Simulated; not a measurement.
input.yaml

```yaml
crystal:
  lattice:
    - [14.0, 0.0, 0.0]
    - [0.0, 14.4, 0.0]
    - [0.0, 0.0, 14.8]
  atoms:
    - { symbol: Sc, position: [0.5, 0.5, 0.5], spin: 3.0 }
  symmetry: { detect: false, time_reversal: true }
hamiltonian:
  xc: pbe
  pseudopotentials:
    kind: paw
    paw:
      Sc: "pseudopotentials/Sc.paw"
basis:
  ecutwfc: 420
  fft_grid_basis: typed
kpoints:
  mp_grid: { grid: [1, 1, 1], shift: [0, 0, 0] }
magnetization:
  spin_polarized: true
scf:
  occupations: { method: fermi_dirac, width: 0.01 }
```

Output

```
Warning: where an SCF of this run starts from atoms to list the orders of its open shells, Sc (site 0, from 0) starts with 1.00 μB on its 3d shell, in the place of the 3.00 μB that the deck gives it: its open shells can hold no more by Hund's first rule. To start from spheres of the given moment, type scf.initial_density.shell_occupations: []
Engine: dft, aarch64-unknown-linux-gnu
Pseudopotentials: kind: paw
Pseudopotential: Sc, paw, valence charge 11, recommended cutoff 420 eV (normal) 
Functional definition: PBE
  parameter kappa = 0.804
  parameter beta = 0.06672455060314922
  exchange = pbe_x(kappa = kappa, mu = beta*pi^2/3)
  correlation = pbe_c(beta = beta)
Crystal: 1 atoms, lattice volume = 2983.680 Å³
Basis set: ecut = 420 eV, 58327 PW (Γ)
Bands: 11, of which v1, the nominal top of the filled ones, is band 6 counted from 1 (5 counted from 0)
Symmetry: 1 space group operations
k-points: 1
Non-local potential: Sc, projectors of the file, l = 0: 3, l = 1: 2, l = 2: 3, l = 3: 1
PAW form: soft (Blöchl's): semilocal exchange-correlation on the pseudo side does not see the compensation charge
PAW one-centre angular grid: Sc, 590 points (default); XC on 64 Gauss nodes
Initial density: superposition of atomic densities (neutral atoms: chi_scale 0, normalization atom)
Starting moments: Σ|m| = 3 μB on 1 of 1 site
Initial wavefunctions: pseudopotential atomic-orbital guess
Functional: x = pbe(κ = 0.804, μ = 0.2195149727645171), c = pbe(β = 0.06672455060314922)
iter 1 solved again at ethr=5.41e-4 eV; its pass at ethr=3.10e-3 eV (dr2=5.95e-2 eV) is discarded
SCF iter   1: F=—  HF=-2131.502214 eV  |F-HF|=—  |Δ(HF+E_count)|=         —  Δρ=2.79e-3 (↑2.79e-3 ↓5.49e-5)  dr2=5.96e-2  dr2_m=5.35e-2  M=1.000 μB ∫|m|=1.009 μB  β_m=0.30  ethr=5.41e-4  ⟨swp⟩=1.0  Hψ=182  notcnv=0
Mixer restart at iter 1: flushing history
SCF iter   2: F=—  HF=-2131.636011 eV  |F-HF|=—  |Δ(HF+E_count)|=   1.34e-1  Δρ=2.01e-3 (↑2.01e-3 ↓4.49e-5)  dr2=3.12e-2  dr2_m=2.82e-2  M=1.000 μB ∫|m|=1.012 μB  β_m=0.65  ethr=5.41e-4  ⟨swp⟩=2.0  Hψ=27  notcnv=0
SCF iter   3: F=—  HF=-2131.583142 eV  |F-HF|=—  |Δ(HF+E_count)|=   5.29e-2  Δρ=4.24e-5 (↑4.24e-5 ↓3.28e-5)  dr2=5.92e-5  dr2_m=2.05e-5  M=1.000 μB ∫|m|=1.019 μB  β_m=0.81  ethr=2.84e-4  ⟨swp⟩=2.0  Hψ=42  notcnv=0
SCF iter   4: F=—  HF=-2131.583320 eV  |F-HF|=—  |Δ(HF+E_count)|=   1.78e-4  Δρ=1.19e-5 (↑1.19e-5 ↓8.58e-6)  dr2=5.15e-6  dr2_m=1.52e-6  M=1.000 μB ∫|m|=1.019 μB  β_m=0.87  ethr=5.38e-7  ⟨swp⟩=2.0  Hψ=52  notcnv=0
SCF iter   5: F=—  HF=-2131.583332 eV  |F-HF|=—  |Δ(HF+E_count)|=   1.19e-5  Δρ=6.43e-6 (↑6.43e-6 ↓3.04e-6)  dr2=2.69e-6  dr2_m=1.01e-7  M=1.000 μB ∫|m|=1.019 μB  β_m=0.72  ethr=4.68e-8  ⟨swp⟩=2.5  Hψ=35  notcnv=0
SCF iter   6: F=—  HF=-2131.583331 eV  |F-HF|=—  |Δ(HF+E_count)|=   6.52e-7  Δρ=4.93e-7 (↑4.93e-7 ↓2.88e-7)  dr2=1.41e-8  dr2_m=1.93e-9  M=1.000 μB ∫|m|=1.019 μB  β_m=0.71  ethr=2.45e-8  ⟨swp⟩=2.0  Hψ=32  notcnv=0
SCF iter   7: F=-2131.583331 eV  HF=-2131.583331 eV  |F-HF|=3.06e-10  |Δ(HF+E_count)|=   1.85e-8  Δρ=2.20e-6 (↑2.20e-6 ↓1.28e-7)  dr2=7.17e-8  dr2_m=3.37e-8  M=1.000 μB ∫|m|=1.019 μB  ethr=1.28e-10  ⟨swp⟩=1.0  Hψ=64  notcnv=0
SCF 1 converged in 7 iterations: F = -2131.583331 eV  dr2 = 7.17e-8
iteration 7: the least curvature of the free energy that was read at this close is -0.939 (-0.207 in the run's own bands): the free energy falls along a way that was tried
Following a way down from the converged state, stage 1: an SCF sets out from the point that it leads to. Its free energy F lies at F - F(close) = -1.010e-1 eV
Initial density: handed on by an earlier stage of this run
Starting moments: Σ|m| = 3 μB on 1 of 1 site; this step starts from the density that it was given
Initial wavefunctions: those handed on with the density
iter 1 solved again at ethr=1.25e-6 eV; its pass at ethr=9.09e-6 eV (dr2=1.38e-4 eV) is discarded
SCF iter   1: F=—  HF=-2131.687199 eV  |F-HF|=—  |Δ(HF+E_count)|=         —  Δρ=5.02e-5 (↑5.02e-5 ↓4.58e-5)  dr2=1.37e-4  dr2_m=2.72e-5  M=1.000 μB ∫|m|=1.604 μB  ethr=1.25e-6  ⟨swp⟩=3.5  Hψ=292  notcnv=0
spin=Collinear: Resta preconditioning applied to the charge; magnetization (m = ρ↑ − ρ↓) channel mixes plain (no charge-response kernel on spin).
SCF iter   2: F=—  HF=-2131.687366 eV  |F-HF|=—  |Δ(HF+E_count)|=   1.67e-4  Δρ=1.16e-5 (↑1.16e-5 ↓8.46e-6)  dr2=6.59e-6  dr2_m=4.74e-7  M=1.000 μB ∫|m|=1.613 μB  ethr=1.24e-6  ⟨swp⟩=5.0  Hψ=220  notcnv=0
SCF iter   3: F=—  HF=-2131.687366 eV  |F-HF|=—  |Δ(HF+E_count)|=   3.79e-9  Δρ=2.95e-6 (↑2.95e-6 ↓2.07e-6)  dr2=6.72e-7  dr2_m=7.63e-8  M=1.000 μB ∫|m|=1.613 μB  ethr=5.99e-8  ⟨swp⟩=3.5  Hψ=111  notcnv=0
SCF iter   4: F=—  HF=-2131.687366 eV  |F-HF|=—  |Δ(HF+E_count)|=   1.80e-7  Δρ=9.16e-7 (↑9.16e-7 ↓4.58e-7)  dr2=1.20e-7  dr2_m=4.75e-9  M=1.000 μB ∫|m|=1.614 μB  ethr=6.11e-9  ⟨swp⟩=2.0  Hψ=77  notcnv=0
SCF iter   5: F=-2131.687366 eV  HF=-2131.687366 eV  |F-HF|=3.46e-10  |Δ(HF+E_count)|=   8.66e-9  Δρ=2.22e-7 (↑2.22e-7 ↓1.42e-7)  dr2=2.83e-9  dr2_m=4.15e-10  M=1.000 μB ∫|m|=1.614 μB  ethr=9.09e-10  ⟨swp⟩=1.0  Hψ=58  notcnv=0
SCF iter   6: F=-2131.687366 eV  HF=-2131.687366 eV  |F-HF|=2.96e-10  |Δ(HF+E_count)|=  2.27e-11  Δρ=2.21e-7 (↑2.21e-7 ↓1.41e-7)  dr2=2.76e-9  dr2_m=4.18e-10  M=1.000 μB ∫|m|=1.614 μB  ethr=2.57e-11  ⟨swp⟩=1.0  Hψ=66  notcnv=0
SCF 2 converged in 6 iterations: F = -2131.687366 eV  dr2 = 2.76e-9
iteration 7: a way down from this close, along which the free energy falls by 0.1010 eV, led to a lower state, with a moment of 1.00 μB
iteration 6: the least curvature of the free energy that was read at this close is 0.000 (0.078 in the run's own bands): near zero (its residual is 0.003), and the free energy falls along no way that was tried (none was if the reading's last walks met no value under 0.05)
The result is that of the SCF that stage 1 started: 0.10 eV lower in free energy than the state whose close was followed first; 7 iterations were spent on what was left
SCF converged after 6 iterations
Stability not told: the lowest value that the SCF's own minimisation read on its close, 7.2e-2 (residual 1.7e-3), is positive but too near zero to vouch for directions that it does not look along: no lower mode is shown, and none is ruled out
Magnetization: 1.0000 μB (6.0000 up, 5.0000 down)
Absolute magnetization: 1.6240 μB (∫|ρ↑−ρ↓|, with the PAW one-centre terms)
Spin contamination: 0.2895 ħ² per cell (⟨S²⟩ above its minimum at these occupations)
Per-site moments (μB) at R_I (Å): [(1.0000243040115935, 5.775)]
Free energy (F): -2131.687366 eV
Harris-Foulkes:  -2131.687366 eV  (|F-HF|=2.96e-10)
Internal energy: -2131.687366 eV  (E = F + TS)
E sigma→0 (E₀):  -2131.687366 eV
Fermi energy:    -3.107373 eV
--- Per-component energies (eV) ---
  E_band       = -316.690728
  E_kinetic    = 254.635774
  E_local      = -2073.602973  (includes V_loc(G=0)·N_el)
  E_nonlocal   = 87.371591
  E_hartree    = 827.461214
  E_xc         = -99.556999
  E_vxc        = -122.652359  (∫ρ·V_xc dr)
  E_paw        = -956.434222  (= ΣΔE_a)
  E_vpaw       = -117.365502  (= ΣTr[D̂ρ^β])
  E_aug_tail   = 0.000010  (compensation charges beyond the density's cutoff)
  E_ewald      = -171.561761
  E_smearing   = -0.000000  (= −TS)
  E_closure    = 0.000000  (closes the sum)
  Σ components = -2131.687366   (vs F -2131.687366, Δ=0.00e0)
--- Band table (eV) ---
  k-point 0 ↑: bands = ["-54.5495", "-33.3273", "-33.0785", "-33.0785", "-4.0284", "-3.3676", "-2.8367", "-2.8367", "-2.8349", "-2.4851", "-1.3827"]
  k-point 0 ↓: bands = ["-53.9063", "-33.1626", "-32.1874", "-32.1873", "-3.8174", "-2.6364", "-2.5655", "-2.5655", "-2.1551", "-1.5275", "-1.4860"]
```

Command:

```sh
dft run input.yaml --threads 4 --pin off --max-ram 8192MiB --backend cpu --events-out ev --progress --plain --runs-dir out
```

On 4 threads of Arm Neoverse V1 (shared host) this took about 38 s of wall time and 140 s of CPU time, with 1.5 GiB at the peak.
